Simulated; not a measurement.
**Stability test of a K2Te cell**

All numbers below come from DFT PBE, scalar-relativistic, plane waves, PAW. Settings: cutoff 420 eV, Γ-centred mesh 8×8×8 on the computed 3-atom cell, Gaussian smearing of 0.02 eV; no spin polarisation.

The cell below (3 atoms, I4/mmm (No. 139)) is relaxed within its symmetry. It is a trial structure, and others of K2Te can lie lower.

```
CELL_PARAMETERS angstrom
-2.38936 2.38936 5.13934
2.38936 -2.38936 5.13934
2.38936 2.38936 -5.13934
ATOMIC_POSITIONS crystal
K 0.65342 0.65342 0.00000
K 0.34658 0.34658 0.00000
Te 0.00000 0.00000 0.00000
```

For the test a repeat of it with 6 atoms was strained at random by about 1.5 %, the atoms were moved at random (σ = 0.05 Å), and all was relaxed without symmetry on a coarse k mesh with 0.1 eV smearing.

Spin–orbit coupling is left out.

Question: Is the structure stable against such a distortion?

Answer: It returns to I4/mmm (No. 139), within 1 meV/atom of the start's energy. No instability shows in this cell, though one random start can't exclude a very soft mode.

Cost: 3 runs of about 3.3 core-minutes in all, on Intel Xeon Platinum 8488C (Sapphire Rapids) (shared hosts).